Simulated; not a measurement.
Crystal: AlP.

```
Al P
1.0
     3.55923    0.00000    0.00000
     0.00000    3.55923    0.00000
     0.00000    0.00000    3.55923
Al P
1 1
Cartesian
  1.7796 1.7796 1.7796
  0.0000 0.0000 0.0000
```

The cell was built by a generator and needn't be a form met in nature.

* Program: an electronic-structure code
* Task: relaxation of cell and atoms
* Functional: revPBE
* Dispersion: D3(BJ)
* Potentials or basis: built-in PAW
* Cutoff: 420 eV (not typed: the program's choice for these potentials)
* k mesh: 8 × 8 × 8
* Occupations: fermi-dirac, width 0.05 eV
* Spin: no spin polarisation

At the start: volume 22.54 Å³/atom.

Task: How do energy, volume and symmetry change on relaxing?

Result: It ends after 6 steps and the volume is 13.97 Å³/atom (-38.0 %); space group Pm-3m (No. 221, to 0.05 Å).

The path:
| step | energy change (eV) | largest force (eV/Å) | volume (Å³) |
| --- | --- | --- | --- |
| 1 | 0.0000 | 0.0000 | 45.09 |
| 2 | -0.6997 | 0.0000 | 38.81 |
| 3 | -1.2584 | 0.0000 | 33.14 |
| 4 | -1.5033 | 0.0000 | 28.06 |
| 5 | -1.5035 | 0.0000 | 27.95 |
| 6 | -1.5026 | 0.0000 | 27.95 |

Final structure:
```
Al P
1.0
     3.03473    0.00000    0.00000
     0.00000    3.03473    0.00000
     0.00000    0.00000    3.03473
Al P
1 1
Direct
  0.50000 0.50000 0.50000
  0.00000 0.00000 0.00000
```

Caveat: the volume moved by over 15 %; the plane-wave basis is chosen anew once the cell has moved, so the energies of steps on either side of that aren't comparable; pairwise dispersion overbinds metals, which lowers pressure and volume; the PAW data sets come from PBE, with cores solved anew for the run's functional, which leaves a small shift of forces and pressure.

The revPBE+D3(BJ) cell relaxation behind this (2 atoms in its input) took 6 s (wall time) on 2 threads of Intel Xeon at 2.7 GHz, with a peak memory of 0.33 GiB. Command: `dft run input.yaml --threads 2 --pin off --max-ram 5632MiB --backend cpu --events-out ev --progress --plain --runs-dir out`. The host was shared with other jobs. The program was a development build.
